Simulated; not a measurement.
zincblende-structured YbS

Method: r²SCAN, scalar-relativistic; no spin polarisation; PAW, 500 eV, Γ-centred 10×10×10 mesh, 0.05 eV Gaussian smearing. The datasets are the program's generated set soft_2.

```
CELL_PARAMETERS angstrom
0.00000 3.09975 3.09975
3.09975 0.00000 3.09975
3.09975 3.09975 0.00000
ATOMIC_POSITIONS crystal
Yb 0.00000 0.00000 0.00000
S 0.25000 0.25000 0.25000
```

The start was a prototype's sites filled with these elements. The Crystallography Open Database lists the compound in space group Fm-3m (rock salt), so this is a trial structure.

Which orbitals make up the states within about 0.6 eV of each band edge?

Valence edge: Yb 4f 99 %. Conduction edge: Yb 5d 84 %. Shares are among the projected shells; the gap is 0.41 eV.

Density of states (tetrahedra, averaged over 0.4 eV; states/eV per cell of 2 atoms; energy in eV from the Fermi level; projections on Löwdin-orthogonalised atomic orbitals, summed over sites):

```tsv
E	total	Yb 4f	Yb 5d	S 3p	Yb 6s	S 3s
-5.65	0.1	0.0	0.0	0.1	0.0	0.0
-5.25	3.8	0.0	0.6	2.6	0.4	0.0
-4.85	1.2	0.0	0.2	0.9	0.1	0.0
-4.45	4.6	0.1	0.8	3.6	0.0	0.0
-4.05	5.3	0.1	0.7	4.5	0.0	0.0
-3.65	0.0	0.0	0.0	0.0	0.0	0.0
-3.25	0.0	0.0	0.0	0.0	0.0	0.0
-2.85	0.0	0.0	0.0	0.0	0.0	0.0
-2.45	0.0	0.0	0.0	0.0	0.0	0.0
-2.05	0.0	0.0	0.0	0.0	0.0	0.0
-1.65	0.0	0.0	0.0	0.0	0.0	0.0
-1.25	0.0	0.0	0.0	0.0	0.0	0.0
-0.85	0.0	0.0	0.0	0.0	0.0	0.0
-0.45	25.2	24.8	0.2	0.0	0.1	0.0
-0.05	9.7	9.6	0.0	0.1	0.0	0.0
0.35	0.8	0.0	0.6	0.0	0.0	0.0
0.75	1.2	0.1	0.8	0.1	0.1	0.0
1.15	1.1	0.1	0.7	0.1	0.2	0.0
1.55	1.1	0.0	0.6	0.1	0.2	0.0
1.95	0.9	0.0	0.4	0.1	0.2	0.0
2.35	4.1	0.0	3.1	0.4	0.2	0.1
2.75	1.2	0.0	0.9	0.1	0.0	0.0
3.15	2.1	0.0	1.7	0.1	0.0	0.0
3.55	1.6	0.0	1.2	0.1	0.1	0.0
3.95	1.5	0.0	0.9	0.1	0.3	0.1
4.35	1.4	0.0	0.5	0.1	0.5	0.1
4.75	2.4	0.0	1.3	0.1	0.4	0.1
5.15	3.3	0.0	1.9	0.2	0.3	0.1
5.55	3.7	0.0	2.0	0.3	0.3	0.2
5.95	2.6	0.0	1.3	0.3	0.3	0.1
```

Formal charges Yb²⁺, S²⁻ balance and leave closed shells on every ion, so a band insulator is expected, and the gap is 0.41 eV.

The gap runs from the occupied 4f levels to the empty 5d band of the same element.

Scalar-relativistic only: spin–orbit splittings of the heavy atoms' levels are missing.

Run time: the r2SCAN single point behind this (2 atoms in its input) took 39 s on 2 threads of Arm Neoverse V1, with a peak memory of 0.53 GiB. Launch command: `dft run input.yaml --threads 2 --pin off --max-ram 2662MiB --backend cpu --events-out ev --progress --plain --runs-dir out`. The host was shared, and the program was a development build.
